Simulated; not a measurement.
The cell was built from the D03 type and relaxed in the same program, and has space group Fm-3m; it needn't be a known or the stable phase.

An input for Na$_{3}$Sb: DFT, PBE, all-electron LAPW, scalar-relativistic.

```yaml
crystal:
  lattice:
    - [0.0, 3.7677497235, 3.7677497235]
    - [3.7677497235, 0.0, 3.7677497235]
    - [3.7677497235, 3.7677497235, 0.0]
  atoms:
    - { symbol: Sb, position: [0.0, 0.0, 0.0] }
    - { symbol: Na, position: [0.5, 0.5, 0.5] }
    - { symbol: Na, position: [0.25, 0.25, 0.25] }
    - { symbol: Na, position: [0.75, 0.75, 0.75] }
kpoints:
  mp_grid: { grid: [8, 8, 8] }
  band_path:
    path:
      - [0.0, 0.0, 0.0]
      - [0.5, 0.0, 0.5]
      - [0.625, 0.25, 0.625]
      - [0.375, 0.375, 0.75]
      - [0.0, 0.0, 0.0]
      - [0.5, 0.5, 0.5]
      - [0.5, 0.25, 0.75]
      - [0.5, 0.0, 0.5]
    npoints: 8
scf:
  occupations: { method: fermi_dirac, width: 0.05 }
hamiltonian:
  xc: pbe
  pseudopotentials: { kind: all_electron, lapw: { basis_error: 0.0005 } }
output:
  forces: true
  stress: true
  eigenvalues: true
  populations: true
  dos: { projected: true, de: 0.2, e_range: [-14, 8] }
```

Set-up and iterations as logged by the program (the results part is left out, to be predicted):

```
Sb: projections on atomic orbitals take those of the free atom 1s2 2s2 2p6 3s2 3p6 3d10 4s2 4p6 4d10 5s2 5p3, of charge +0.00 (hamiltonian.pseudopotentials.projection_atoms)
Na: projections on atomic orbitals take those of the free atom 1s2 2s2 2p6 3s1, of charge +0.00 (hamiltonian.pseudopotentials.projection_atoms)
LAPW: plane waves up to 6.266 Å⁻¹, error target 5.0e-4 eV per atom; small_component_spin mean_spin; Na in spheres of 1.508 Å, 9 of its electrons in bands, Dirac shells []; Sb in spheres of 1.755 Å, 23 of its electrons in bands, Dirac shells []
Engine: dft
Pseudopotentials: kind: all_electron
Pseudopotential: Sb, LAPW, valence charge 23, Koelling and Harmon's equation, gaussian nucleus
Pseudopotential: Na, LAPW, valence charge 9, Koelling and Harmon's equation, gaussian nucleus
Functional definition: PBE
  parameter kappa = 0.804
  parameter beta = 0.06672455060314922
  exchange = pbe_x(kappa = kappa, mu = beta*pi^2/3)
  correlation = pbe_c(beta = beta)
Crystal: 4 atoms, lattice volume = 106.973 Å³
Basis set: ecut = 149.60933152721572 eV, 459 PW (Γ), exchange–correlation at level 2
Bands: 30, of which v1, the nominal top of the filled ones, is band 25 counted from 1 (24 counted from 0)
Symmetry: 48 space group operations
Space group: Fm-3m (ITA 225), of the structure as read, at distance tolerance 4.7e-5 Å
k-points: 29 of 512
Non-local potential: Sb, projectors of the file, none
Non-local potential: Na, projectors of the file, none
Initial density: superposition of atomic densities (chi_scale 0.1, normalization cell, long waves kept (reshape's long-wave potential 0.00 eV rms))
Initial wavefunctions: plane waves of lowest kinetic energy (no species holds an atomic orbital)
Functional: x = pbe(κ = 0.804, μ = 0.2195149727645171), c = pbe(β = 0.06672455060314922)
iter 1 solved again at ethr=2.66e-3 eV; its pass at ethr=1.00e-1 eV (dr2=1.33e0 eV) is discarded
SCF iter   1: F=—  HF=-189630.532922 eV  |F-HF|=—  |Δ(HF+E_count)|=         —  Δρ=1.83e-2  dr2=1.33e0  ethr=2.66e-3  ⟨swp⟩=2.0  Hψ=5455  notcnv=0
SCF iter   2: F=—  HF=-189630.159613 eV  |F-HF|=—  |Δ(HF+E_count)|=   3.73e-1  Δρ=8.95e-3  dr2=3.23e-1  ethr=2.66e-3  ⟨swp⟩=2.0  Hψ=2639  notcnv=0
SCF iter   3: F=—  HF=-189630.099114 eV  |F-HF|=—  |Δ(HF+E_count)|=   6.05e-2  Δρ=3.47e-3  dr2=4.75e-2  ethr=6.45e-4  ⟨swp⟩=2.1  Hψ=2574  notcnv=0
iter 4 solved again at ethr=1.58e-6 eV; its pass at ethr=9.50e-5 eV (dr2=7.89e-4 eV) is discarded
SCF iter   4: F=—  HF=-189630.099611 eV  |F-HF|=—  |Δ(HF+E_count)|=         —  Δρ=7.75e-4  dr2=7.87e-4  ethr=1.58e-6  ⟨swp⟩=2.0  Hψ=4311  notcnv=0
the basis was enlarged: its passes take 319.7 KiB over the memory plan, 1 of 1 planned eigensolver slots
SCF iter   5: F=—  HF=-189630.096147 eV  |F-HF|=—  |Δ(HF+E_count)|=   3.46e-3  Δρ=2.10e-4  dr2=6.82e-5  ethr=1.57e-6  ⟨swp⟩=3.0  Hψ=2582  notcnv=0
SCF iter   6: F=—  HF=-189630.096195 eV  |F-HF|=—  |Δ(HF+E_count)|=   4.78e-5  Δρ=9.07e-5  dr2=1.48e-5  ethr=1.36e-7  ⟨swp⟩=3.0  Hψ=2581  notcnv=0
SCF iter   7: F=—  HF=-189630.096198 eV  |F-HF|=—  |Δ(HF+E_count)|=   3.82e-6  Δρ=3.25e-5  dr2=2.37e-6  ethr=2.95e-8  ⟨swp⟩=3.0  Hψ=2545  notcnv=0
SCF iter   8: F=-189630.096199 eV  HF=-189630.096199 eV  |F-HF|=1.73e-8  |Δ(HF+E_count)|=   9.27e-7  Δρ=5.59e-6  dr2=8.62e-8  ethr=4.75e-9  ⟨swp⟩=3.0  Hψ=2585  notcnv=0
```

Problem. What pressure will this run report?

Solution. 0.02 GPa (positive in compression).

Problem. Is there a band gap?

Solution. 0.39 eV, direct at Γ (so small a gap may close at points that the mesh and path miss).

Cost: the run behind this (4 atoms in its input) took 24 s of wall time on one thread (processor not recorded). The program was a development build.
